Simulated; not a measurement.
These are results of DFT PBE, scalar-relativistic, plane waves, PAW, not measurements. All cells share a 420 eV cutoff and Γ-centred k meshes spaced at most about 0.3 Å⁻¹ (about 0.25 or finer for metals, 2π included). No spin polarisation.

These are static total energies at zero pressure.

Problem. Order these relaxed structures of Si5N by energy, lowest first, with the energy over the lowest of them.
A. Space group Cm (No. 8), monoclinic, a = 7.247 Å, b = 6.195 Å, c = 4.477 Å, β = 94.1°. Si on a site of symmetry 1 is surrounded by 1 N at 1.78 Å, 2 Si at 2.34–2.36 Å and 1 Si at 2.55 Å; around Si on a second site of symmetry 1 lie 4 Si at 2.34–2.50 Å; Si on a site of symmetry m is surrounded by 1 N at 1.80 Å and 4 Si at 2.50–2.55 Å; N is surrounded by 3 Si at 1.78–1.80 Å.
B. Space group P1 (No. 1), triclinic, a = 5.767 Å, b = 5.931 Å, c = 6.260 Å, α = 69.7°, β = 82.1°, γ = 86.2°. Si on its first site is surrounded by 2 N at 1.76–1.77 Å and 2 Si at 2.37 Å; Si on its second site is surrounded by 2 N at 1.78 Å and 2 Si at 2.40–2.42 Å; Si on its third site has 4 Si at 2.34–2.44 Å; around N on its first site lie 3 Si at 1.76–1.78 Å; 8 more sites not described.
C. Space group F-43m (No. 216), cubic, a = 7.577 Å. Si on a site of symmetry 3m has 1 N at 1.82 Å, 3 Si at 2.38 Å and 6 Si at 2.98–3.11 Å; Si on a site of symmetry -43m is surrounded by 12 Si at 3.11 Å (long against covalent radii, as for large ions); N has 4 Si at 1.82 Å.

Solution. B (0 meV/atom), A (134 meV/atom), C (829 meV/atom). Counting Si atoms around N (those within 1.25 times the shortest such distance or 1.15 times the sum of covalent radii, 1.27 where that leaves under three): B has N 3; A has N 3; C has N 4. B holds Si–Si bonds in all directions (shortest 2.34 Å); A holds Si–Si bonds in all directions (shortest 2.34 Å); C holds Si–Si units of three or more atoms (shortest 2.38 Å). Origin: A and C, invented; B, invented, then shaken at random and relaxed again.

Cells relaxed within their symmetry can be saddle points. Some structure types and database cells were kept out of the candidates from the start, so a known form may be missing.
